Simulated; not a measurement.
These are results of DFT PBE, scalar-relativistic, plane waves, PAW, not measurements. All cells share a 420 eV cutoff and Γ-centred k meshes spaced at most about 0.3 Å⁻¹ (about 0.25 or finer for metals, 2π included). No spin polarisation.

Each guess is relaxed in cell and atoms at zero pressure, on a coarse mesh first where it starts far from rest and then on a converged one. The steps can't lower the symmetry of the start, but it can rise. Energies are static (0 K, no zero-point motion).

Two unrelaxed guesses for LaHg₃N₂:

A.

Space group P6/mmm (No. 191). a = 5.816 Å, b = 5.816 Å, c = 4.816 Å, α = 90.00°, β = 90.00°, γ = 120.00°
```json
{"atom": "La", "site": "1a", "symmetry": "6/mmm", "x": "0.0000", "y": "0.0000", "z": "0.0000"}
{"atom": "Hg", "site": "3g", "symmetry": "mmm", "x": "0.5000", "y": "0.0000", "z": "0.5000"}
{"atom": "N", "site": "2c", "symmetry": "-6m2", "x": "0.3333", "y": "0.6667", "z": "0.0000"}
```

B.

Space group P-4m2 (No. 115). a = 3.703 Å, b = 3.703 Å, c = 8.306 Å, α = 90.00°, β = 90.00°, γ = 90.00°
```json
{"atom": "La", "site": "1b", "symmetry": "-4m2", "x": "0.5000", "y": "0.5000", "z": "0.0000"}
{"atom": "Hg", "site": "2g", "symmetry": "2mm.", "x": "0.5000", "y": "0.0000", "z": "0.3862"}
{"atom": "Hg", "site": "1a", "symmetry": "-4m2", "x": "0.0000", "y": "0.0000", "z": "0.0000"}
{"atom": "N", "site": "2g", "symmetry": "2mm.", "x": "0.5000", "y": "0.0000", "z": "0.7345"}
```

**Question.** Do they relax into the same structure? If not, which is lower?

**Answer.** No. B ends lower, by 0.67 eV/atom. A: P6/mmm at 23.5 Å³/atom → P6/mmm at 18.9 Å³/atom; B: P-4m2 at 19.0 Å³/atom → P-4m2 at 24.1 Å³/atom. Counting N atoms around Hg and La (those within 1.25 times the shortest such distance or 1.15 times the sum of covalent radii; the shortest distance is added where it is long for a bond; a slash parts the counts of unlike sites), the end of A has La 6 from 3.3 Å, Hg 4 from 2.6 Å and the end of B has La 4, Hg 1/4 from 2.4 Å. End of A. Conventional cell: a = 5.723 Å, c = 3.994 Å. Around La lie 6 N at 3.30 Å, 12 Hg at 3.49 Å and 2 La at 3.99 Å; around Hg lie 4 N at 2.59 Å, 4 Hg at 2.86 Å and 4 La at 3.49 Å; N has 6 Hg at 2.59 Å, 3 N at 3.30 Å and 3 La at 3.30 Å. End of B. Conventional cell: a = 4.564 Å, c = 6.935 Å. La has 4 N at 2.42 Å and 4 Hg at 3.23 Å; Hg on a site of symmetry 2mm has 1 N at 2.30 Å; N is surrounded by 3 Hg at 2.30–2.42 Å and 2 La at 2.42 Å; 1 more site not described.

Ends held by symmetry can be saddle points. Even the lowest of the cells shown lies +0.14 eV/atom against the elements. Spin–orbit coupling, which can matter for Hg, is left out. In P-4m2, P6/mmm an odd number of electrons in the primitive cell allows no gap without spin; a larger cell or a magnetic state could open one. A magnetic state wasn't ruled out in cells without spin, among them P-4m2, P6/mmm. Some structure types and database cells were kept out of the candidates from the start, so a known form may be missing.
